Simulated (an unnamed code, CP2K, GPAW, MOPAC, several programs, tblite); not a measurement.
Many methods on one cell: K₂Te (antifluorite)

K₂Te (antifluorite), relaxed with r2SCAN in the unnamed code, was computed with several methods. It is cubic, Fm-3m (No. 225); a = 8.182 Å in the conventional setting, 45.64 Å³ an atom. Te has 8 K at 3.54 Å; K has 4 Te at 3.54 Å. No spin polarisation and no zero-point or thermal motion.

```
CELL_PARAMETERS angstrom
0.00000 4.09087 4.09087
4.09087 0.00000 4.09087
4.09087 4.09087 0.00000
ATOMIC_POSITIONS crystal
Te 0.00000 0.00000 0.00000
K 0.25000 0.25000 0.25000
K 0.75000 0.75000 0.75000
```

Gaps and times are for a single point on this cell; volume and bulk modulus come from each method's own relaxation or energy curve at fixed shape. Times are rough, from shared hosts (Arm Neoverse V2), and each method has its own mesh and cell size. A dagger marks a closed or tiny gap in a crystal that DFT finds insulating: a failure of the method or a wrong SCF state. PM6 (MOPAC) and GFN1-xTB (tblite): levels, charges or heat of formation failed a check of plausibility, so no values are given. PM6 (MOPAC), PM7 (MOPAC), GFN1-xTB (tblite), GFN2-xTB (tblite) treat a cluster of cells at its zone centre, which samples few k points: where these miss a band edge, the gap comes out too large for that reason alone. Gaps from k meshes are read at a limited set of points (mesh, symmetry points, PBE's band edges), so each method's own least gap may be somewhat smaller. xTB and the PM methods were fitted mostly to molecules, and can miss a solid's gap by electronvolts. Minimal bases can be far off for gaps. GLLB-SC's gap includes the derivative discontinuity. d marks a direct gap, i an indirect one (no mark: not told apart), a dash a value that wasn't computed or didn't pass its checks.

```tsv
method	kind	gap (eV)	own volume (Å³/atom)	bulk modulus (GPa)	atoms computed	processor time
PM7 (MOPAC)	semi-empirical	7.51	–	–	12	–
PM6 (MOPAC)	semi-empirical	–	–	–	12	–
GFN1-xTB (tblite)	tight binding	–	–	–	12	–
light PBE (260 eV and a coarse mesh)	light plane-wave	2.15 i	–	–	3	0.78 s
GFN2-xTB (tblite)	tight binding	0.00†	–	–	12	–
PBE	semilocal	2.18 i	46.45	13	3	2.7 s
r2SCAN	semilocal	2.59 i	45.64	14	3	7 s
PBE/SZV (CP2K)	small basis	0.98 d	48.34	14	3	–
PBE/single zeta (GPAW)	small basis	1.66 d	–	–	3	–
PBE/DZVP (CP2K)	small basis	2.14 i	47.26	13	3	–
GLLB-SC (GPAW)	model potential	5.30	–	–	3	–
```

Against r2SCAN (2.59 eV) and with closed or daggered gaps left aside, the nearest gap at the points sampled is that of PBE (-0.41 eV) and the farthest that of PM7 (MOPAC) (+4.92 eV). r2SCAN is only a yardstick of convenience: semilocal gaps usually lie below measured ones, which GLLB-SC and hybrids aim to mend.

Volumes against r2SCAN's: PBE +1.8 %, PBE/SZV (CP2K) +5.9 %, PBE/DZVP (CP2K) +3.5 %.

No spin-orbit coupling is included; it can move band edges with weight on the heavy atoms by tenths of an eV.
